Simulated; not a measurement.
A band-structure calculation of a free-standing honeycomb monolayer of MgS with a plane-wave code, at the level PBE. Cell and atoms come from a relaxation with r2SCAN.

```yaml
crystal:
  lattice:
    - [4.0769098804, 0.0, 0.0]
    - [-2.0384549402, 3.5307075254, 0.0]
    - [0.0, 0.0, 24.6]
  atoms:
    - { symbol: Mg, position: [0.3333333333, 0.6666666667, 0.33333821] }
    - { symbol: S, position: [0.6666666667, 0.3333333333, 0.3333284566] }
  periodic: [true, true, false]
kpoints:
  mp_grid: { grid: [12, 12, 1] }
  band_path:
    path:
      - [0, 0, 0]
      - [0.5, 0, 0]
      - [0.3333333333333, 0.3333333333333, 0]
      - [0, 0, 0]
    npoints: 10
hamiltonian:
  xc: pbe
scf:
  occupations: { method: fermi_dirac, width: 0.02 }
  n_extra_bands: 4
output:
  forces: true
  stress: true
  eigenvalues: true
  write_density: true
  write_potential: true
  elf: true
  volumetric_format: npy
```

Some lines of the output have been replaced by numbered gaps.
```
Warning: the atoms were moved onto the symmetric positions of the space group found under crystal.symmetry.tolerance 1.0e-5 (fractional […]
scf.n_extra_bands = 4 over 8 filled bands (N_el = 16.0): the run solves 12 bands
Functional definition: PBE
Crystal: 2 atoms, lattice volume = 354.102 Å³
Basis set: ecut = 420 eV, 6887 PW (Γ)
[1]
SCF converged after 6 iterations
Free energy (F): -2828.063211 eV
[2]
--- 2D stress c σ (N/m, compression-positive) ---
[3]
--- Band table (eV; the first three rows and the last of 19) ---
[4]
```

The rows of the band table are 0: (0, 0, 0) = Γ, 1: (0, 0.083, 0), 2: (0, 1/6, 0), 18: (1/3, 1/3, 0) = K.

Problem. Fill in the blanks. They hold the stress, the Fermi energy and the band table, the symmetry found.

Solution.
```
[1]
Symmetry: 12 space group operations
Space group: P-6m2 (ITA 187)
[2]
Fermi energy:    -4.092840 eV
[3]
        0.388227       0.000000       0.000000
        0.000000       0.388227       0.000000
        0.000000       0.000000       0.000000
  P = ½ c Tr σ = 0.3882 N/m
[4]
  k-point 0: bands = […, -46.7069, -46.7069, -16.6198, -6.6724, -6.3026, -6.3026, -2.3943, -0.4168 (-0.4211°), -0.1287, 0.6132]
  k-point 1: bands = […, -46.7070, -46.7069, -16.5921, -6.6313, -6.5253, -6.3369, -2.1758, -0.3673 (-0.3709°), -0.0121, 0.6723]
  k-point 2: bands = […, -46.7074, -46.7070, -16.5146, -7.0427, -6.5141, -6.4275, -1.6850, -0.2491 (-0.2508°), 0.2859, 0.8346]
  k-point 18: bands = […, -46.7085, -46.7079, -16.1017, -8.1807, -7.7592, -5.8241, -0.2297, 1.0805, 1.1081, 1.6157]
```
Only the leading digits can be foreseen; the rest is this run's record.

PBE gives an indirect gap of 3.43 eV, from K to Γ; the least direct gap is 3.91 eV at Γ. At this geometry PBE finds +0.39 N/m, compression counted positive: its own equilibrium area is larger.

Command: `dft run input.yaml --threads 2 --pin off --max-ram 20275MiB --backend cpu --events-out ev --progress --plain --runs-dir out`. Wall time 5 s on 2 threads of AMD EPYC 7R13 Processor (Zen 3) (shared host), load about 3.6 per core; peak host memory 0.72 GiB.

These are computed values for a spin-unpolarised cell that may be hypothetical; none is a measurement.
